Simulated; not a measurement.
Input

```yaml
crystal:
  lattice:
    - [2.5010297323, 0.0, 0.0]
    - [-1.2505148661, 2.1659552838, 0.0]
    - [0.0, 0.0, 8.1115317572]
  atoms:
    - { symbol: Mn, position: [1.0, 1.0, 0.0], spin: 0.802 }
    - { symbol: Mn, position: [1.0, 1.0, 0.5], spin: 0.802 }
    - { symbol: Mn, position: [0.3333333333, 0.6666666667, 0.25], spin: -0.714 }
    - { symbol: Mn, position: [0.6666666667, 0.3333333333, 0.75], spin: -0.714 }
hamiltonian:
  xc: revpbe
  pseudopotentials:
    kind: paw
    paw:
      Mn: "pseudopotentials/Mn.paw"
basis:
  ecutwfc: 420
  fft_grid_basis: typed
kpoints:
  mp_grid: { grid: [16, 16, 5], shift: [0, 0, 0] }
magnetization:
  spin_polarized: true
scf:
  occupations: { method: fermi_dirac, width: 0.05 }
  lower_state_search: "off"
output:
  stress: true
```

Output

```
Engine: dft, aarch64-unknown-linux-gnu
Pseudopotentials: kind: paw
Pseudopotential: Mn, paw, valence charge 15, recommended cutoff 420 eV (normal) 
Functional definition: revPBE
  parameter kappa = 1.245
  parameter beta = 0.06672455060314922
  exchange = pbe_x(kappa = kappa, mu = beta*pi^2/3)
  correlation = pbe_c(beta = beta)
Crystal: 4 atoms, lattice volume = 43.941 Å³
Basis set: ecut = 420 eV, 861 PW (Γ)
Bands: 38, of which v1, the nominal top of the filled ones, is band 30 counted from 1 (29 counted from 0)
Symmetry: 24 space group operations
Space group: P63/mmc (ITA 194), of the structure as read, at distance tolerance 3.5e-5 Å
Magnetic group: BNS 194.263 (UNI 1493), of the structure as read, at distance tolerance 3.5e-5 Å
k-points: 90 of 1280
Non-local potential: Mn, projectors of the file, l = 0: 3, l = 1: 2, l = 2: 3, l = 3: 1
PAW form: soft (Blöchl's): semilocal exchange-correlation on the pseudo side does not see the compensation charge
PAW frozen core: Mn, regenerated for the run's functional, and the local potential with it (the file was generated under x = pbe(κ = 0.804, μ = 0.2195149727645171), c = pbe(β = 0.06672455060314922))
PAW one-centre angular grid: Mn, 590 points (default); XC on 64 Gauss nodes
Initial density: superposition of atomic densities (chi_scale 0.1, normalization cell)
Starting moments: Σ|m| = 3.032 μB on 4 of 4 sites
Initial wavefunctions: pseudopotential atomic-orbital guess
Functional: x = revpbe(κ = 1.245, μ = 0.2195149727645171), c = pbe(β = 0.06672455060314922)
SCF iter   1: F=—  HF=-15609.406027 eV  |F-HF|=—  |Δ(HF+E_count)|=         —  Δρ=6.55e-2 (↑6.55e-2 ↓6.41e-2)  dr2=4.66e0  dr2_m=1.81e-1  M=0.113 μB ∫|m|=2.217 μB  β_m=0.30  ethr=3.10e-3  ⟨swp⟩=3.9  Hψ=21020  notcnv=0
SCF iter   2: F=—  HF=-15608.444544 eV  |F-HF|=—  |Δ(HF+E_count)|=   9.61e-1  Δρ=2.96e-2 (↑2.96e-2 ↓2.55e-2)  dr2=8.52e-1  dr2_m=5.77e-2  M=0.088 μB ∫|m|=2.328 μB  β_m=0.30  ethr=3.10e-3  ⟨swp⟩=2.6  Hψ=11855  notcnv=0  defer=149
SCF iter   3: F=—  HF=-15608.346328 eV  |F-HF|=—  |Δ(HF+E_count)|=   9.82e-2  Δρ=4.20e-2 (↑3.31e-2 ↓4.20e-2)  dr2=3.18e0  dr2_m=1.88e-2  M=0.119 μB ∫|m|=2.397 μB  β_m=0.30  ethr=1.42e-3  ⟨swp⟩=2.7  Hψ=10845  notcnv=0  defer=143
SCF iter   4: F=—  HF=-15608.257240 eV  |F-HF|=—  |Δ(HF+E_count)|=   8.91e-2  Δρ=1.55e-2 (↑1.55e-2 ↓1.20e-2)  dr2=3.04e-1  dr2_m=1.18e-2  M=0.074 μB ∫|m|=2.417 μB  β_m=0.30  ethr=1.42e-3  ⟨swp⟩=2.2  Hψ=9260  notcnv=0  defer=118
SCF iter   5: F=—  HF=-15608.257853 eV  |F-HF|=—  |Δ(HF+E_count)|=   6.13e-4  Δρ=4.59e-3 (↑3.48e-3 ↓4.59e-3)  dr2=2.62e-3  dr2_m=6.13e-3  M=0.094 μB ∫|m|=2.433 μB  β_m=0.30  ethr=5.06e-4  ⟨swp⟩=3.1  Hψ=10692  notcnv=0  defer=116
SCF iter   6: F=—  HF=-15608.263405 eV  |F-HF|=—  |Δ(HF+E_count)|=   5.55e-3  Δρ=3.37e-3 (↑3.02e-3 ↓3.37e-3)  dr2=1.23e-3  dr2_m=3.67e-3  M=0.096 μB ∫|m|=2.448 μB  β_m=1.00  ethr=4.37e-6  ⟨swp⟩=2.1  Hψ=9436  notcnv=0  defer=115
...
SCF iter  16: F=—  HF=-15608.273190 eV  |F-HF|=—  |Δ(HF+E_count)|=   7.06e-4  Δρ=1.01e-3 (↑1.01e-3 ↓9.93e-4)  dr2=4.96e-5  dr2_m=3.85e-4  M=0.144 μB ∫|m|=2.678 μB  β_m=0.05  ethr=1.48e-9  ⟨swp⟩=3.0  Hψ=17881  notcnv=0  defer=115
SCF iter  17: F=—  HF=-15608.273377 eV  |F-HF|=—  |Δ(HF+E_count)|=   1.86e-4  Δρ=6.45e-4 (↑6.11e-4 ↓6.45e-4)  dr2=8.85e-6  dr2_m=1.55e-4  M=0.148 μB ∫|m|=2.722 μB  β_m=0.16  ethr=1.48e-9  ⟨swp⟩=3.0  Hψ=15262  notcnv=0  defer=115
SCF iter  18: F=—  HF=-15608.274628 eV  |F-HF|=—  |Δ(HF+E_count)|=   1.25e-3  Δρ=1.10e-3 (↑8.13e-4 ↓1.10e-3)  dr2=1.19e-4  dr2_m=2.67e-4  M=0.175 μB ∫|m|=2.876 μB  β_m=0.22  ethr=1.48e-9  ⟨swp⟩=3.8  Hψ=19099  notcnv=0  defer=115
SCF iter  19: F=—  HF=-15608.275245 eV  |F-HF|=—  |Δ(HF+E_count)|=   6.17e-4  Δρ=7.38e-4 (↑5.36e-4 ↓7.38e-4)  dr2=6.00e-5  dr2_m=1.42e-4  M=0.171 μB ∫|m|=3.019 μB  β_m=0.66  ethr=1.48e-9  ⟨swp⟩=3.3  Hψ=16805  notcnv=0  defer=115
SCF iter  20: F=—  HF=-15608.275748 eV  |F-HF|=—  |Δ(HF+E_count)|=   5.03e-4  Δρ=5.14e-4 (↑4.72e-4 ↓5.14e-4)  dr2=1.54e-4  dr2_m=6.56e-5  M=0.160 μB ∫|m|=3.217 μB  β_m=0.83  ethr=1.48e-9  ⟨swp⟩=4.1  Hψ=19370  notcnv=0  defer=114
SCF iter  21: F=—  HF=-15608.275761 eV  |F-HF|=—  |Δ(HF+E_count)|=   1.30e-5  Δρ=2.39e-4 (↑1.17e-4 ↓2.39e-4)  dr2=3.15e-5  dr2_m=8.49e-6  M=0.145 μB ∫|m|=3.192 μB  β_m=0.87  ethr=1.48e-9  ⟨swp⟩=3.0  Hψ=16044  notcnv=0  defer=114
SCF iter  22: F=—  HF=-15608.275773 eV  |F-HF|=—  |Δ(HF+E_count)|=   1.21e-5  Δρ=3.79e-5 (↑3.07e-5 ↓3.79e-5)  dr2=1.06e-6  dr2_m=1.86e-7  M=0.144 μB ∫|m|=3.225 μB  β_m=0.78  ethr=1.48e-9  ⟨swp⟩=3.0  Hψ=14092  notcnv=0  defer=114
SCF iter  23: F=—  HF=-15608.275774 eV  |F-HF|=—  |Δ(HF+E_count)|=   3.34e-7  Δρ=8.00e-5 (↑8.00e-5 ↓7.75e-5)  dr2=1.49e-5  dr2_m=1.36e-7  M=0.144 μB ∫|m|=3.225 μB  β_m=0.57  ethr=1.48e-9  ⟨swp⟩=2.0  Hψ=10697  notcnv=0  defer=114  recentre
SCF iter  24: F=—  HF=-15608.275773 eV  |F-HF|=—  |Δ(HF+E_count)|=   3.44e-7  Δρ=5.41e-5 (↑4.62e-5 ↓5.41e-5)  dr2=5.99e-6  dr2_m=2.66e-8  M=0.144 μB ∫|m|=3.223 μB  β_m=0.43  ethr=1.48e-9  ⟨swp⟩=2.0  Hψ=9244  notcnv=0  defer=114
iter 25 did not close the SCF: its close was put off for a magnetic moment that had not settled (scf_convergence_deferred on its scf_iter line)
SCF iter  25: F=-15608.275773 eV  HF=-15608.275773 eV  |F-HF|=4.36e-8  |Δ(HF+E_count)|=   2.23e-7  Δρ=8.62e-6 (↑8.62e-6 ↓7.39e-6)  dr2=6.75e-8  dr2_m=1.36e-8  M=0.144 μB ∫|m|=3.222 μB  β_m=0.52  ethr=1.67e-10  ⟨swp⟩=5.6  Hψ=24639  notcnv=0
SCF iter  26: F=-15608.275773 eV  HF=-15608.275773 eV  |F-HF|=2.43e-9  |Δ(HF+E_count)|=   3.81e-8  Δρ=4.10e-6 (↑4.10e-6 ↓3.76e-6)  dr2=8.97e-9  dr2_m=3.88e-9  M=0.144 μB ∫|m|=3.223 μB  ethr=1.13e-10  ⟨swp⟩=2.0  Hψ=20643  notcnv=0
SCF 1 converged in 26 iterations: F = -15608.275773 eV  dr2 = 8.97e-9
SCF converged after 26 iterations
Magnetization: 0.1438 μB (30.0719 up, 29.9281 down)
Absolute magnetization: 3.2226 μB (∫|ρ↑−ρ↓|, with the PAW one-centre terms)
Spin contamination: 0.7862 ħ² per cell (⟨S²⟩ above its minimum at these occupations)
Per-site moments (μB) at R_I (Å): [(0.8070640455202549, 1.0268979444122068), (0.8070640455202546, 1.026897944412207), (-0.7353284081159933, 1.026897944412207), (-0.7353284081159933, 1.0268979444122068)]
Free energy (F): -15608.275773 eV
Harris-Foulkes:  -15608.275773 eV  (|F-HF|=2.43e-9)
Internal energy: -15608.237848 eV  (E = F + TS)
E sigma→0 (E₀):  -15608.256811 eV
Entropy (-TS):   -0.037925 eV (-9.481 meV/atom)
Fermi energy:    19.853276 eV
--- Per-component energies (eV) ---
  E_band       = -653.796041
  E_kinetic    = 1231.205208
  E_local      = -6340.413406  (includes V_loc(G=0)·N_el)
  E_nonlocal   = 944.796423
  E_hartree    = 2637.161719
  E_xc         = -462.494097
  E_vxc        = -592.147681  (∫ρ·V_xc dr)
  E_paw        = -5199.464785  (= ΣΔE_a)
  E_vpaw       = -1171.552746  (= ΣTr[D̂ρ^β])
  E_aug_tail   = -0.000034  (compensation charges beyond the density's cutoff)
  E_ewald      = -8418.886749
  E_core_change = -0.142127  (= ΣΔE_core)
  E_smearing   = -0.037925  (= −TS)
  E_closure    = -0.000000  (closes the sum)
  Σ components = -15608.275773   (vs F -15608.275773, Δ=0.00e0)
--- Stress (GPa, compression-positive) ---
        0.478985       0.000000       0.000000
        0.000000       0.478985       0.000000
        0.000000       0.000000       0.390017
  P = ⅓ Tr σ = 0.4493 GPa (4.493 kbar)
```

Cost: the revPBE equation of state behind this (4 atoms in its input) needed 18 s (wall time) on 2 threads of Arm Neoverse V2. The host was shared, and the program was a development build.
